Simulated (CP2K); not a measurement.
TiSe:

```
CELL_PARAMETERS angstrom
4.38831 0.00000 0.00000
2.19415 3.80039 0.00000
2.19415 1.26680 3.58304
ATOMIC_POSITIONS crystal
Ti 0.00000 0.00000 0.00000
Se 0.25000 0.25000 0.25000
```

The cell comes from a database or a generator and needn't be the stable form of this composition.

| Item | Value |
| --- | --- |
| Program | CP2K 2026.2 |
| Task | relaxation of cell and atoms |
| Functional | PBEsol |
| Potentials or basis | POTENTIAL_UZH Ti GTH-PBE-q12, Se GTH-PBE-q6; DZVP-MOLOPT-PBE-GTH basis |
| Density cutoff | 6123 eV |
| k mesh | 6 × 6 × 6 |
| Occupations | fermi-dirac, width 0.05 eV |
| Spin | no spin polarisation |

At the start: pressure -11.6 GPa; volume 29.88 Å³/atom.

Task: How do energy, volume and symmetry change on relaxing?

Result: Over 7 steps the energy falls by 290.9 meV/atom and the volume is 23.29 Å³/atom (-22.0 %); space group Cm (No. 8, to 0.05 Å).

The path:
```tsv
step	energy change (eV)	largest force (eV/Å)	volume (Å³)
1	0.0000	0.0000	59.76
2	-0.0379	0.0087	59.23
3	-0.5559	0.4969	49.25
4	-0.5622	0.9983	45.13
5	-0.5823	0.7735	46.72
6	-0.5818	0.7909	46.59
7	-0.5819	0.7909	46.59
```

Final structure:
```cif
data_structure
_symmetry_space_group_name_H-M 'P 1'
_symmetry_Int_Tables_number 1
_cell_length_a 4.1151
_cell_length_b 4.1179
_cell_length_c 4.1193
_cell_angle_alpha 57.052
_cell_angle_beta 57.821
_cell_angle_gamma 57.809
_cell_volume 46.59
loop_
_atom_site_label
_atom_site_type_symbol
_atom_site_fract_x
_atom_site_fract_y
_atom_site_fract_z
_atom_site_occupancy
Ti1 Ti 0.00000 0.00000 0.00000 1
Se1 Se 0.25000 0.25000 0.25000 1
```

Caveat: the volume moved by over 15 % at a fixed basis, so the end points are rough; the potentials were made for another functional, which shifts forces and pressure; the basis of atomic orbitals isn't converged, which shifts pressures, moduli and gaps; the run breaks the cell's symmetry a little.

The PBEsol cell relaxation behind this (2 atoms in its input) took 1.7 min (wall time) on one thread of Arm Neoverse V2. Launch command: `OMP_NUM_THREADS=1 cp2k.psmp -i tise_vcrelax.inp -o tise_vcrelax.out`. The host was shared with other jobs, which can slow a run.
